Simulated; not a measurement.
Equation of state of palladium, simple cubic

The calculation used an electronic-structure code, DFT, LDA (PW92), plane waves (420 eV) with PAW, scalar-relativistic. (PAW data from PBE, frozen cores regenerated.)

The cell is scaled uniformly from the relaxed one, with fractional coordinates and shape fixed. Energies are extrapolated to zero smearing, pressures are those at the given smearing. Magnetic state: non-magnetic.

| V (Å³/atom) | E − E₀ (meV/atom) | P (GPa) |
| --- | --- | --- |
| 14.400 | 158.3 | 29.84 |
| 15.055 | 63.7 | 17.25 |
| 15.710 | 14.6 | 7.55 |
| 16.364 | 0.1 | 0.06 |
| 17.019 | 12.7 | -5.83 |
| 17.673 | 46.7 | -10.42 |
| 18.328 | 97.2 | -13.95 |

(1) Fit a third-order Birch-Murnaghan equation.

## Answers

(1) V₀ = 16.36 Å³/atom, B₀ = 166 GPa, B₀′ = 5.3.

Timing: 7 timed runs behind this took 5.7 to 8 s of wall time each (median 6.5 s), on 2 threads (processor not recorded). The program was a development build.
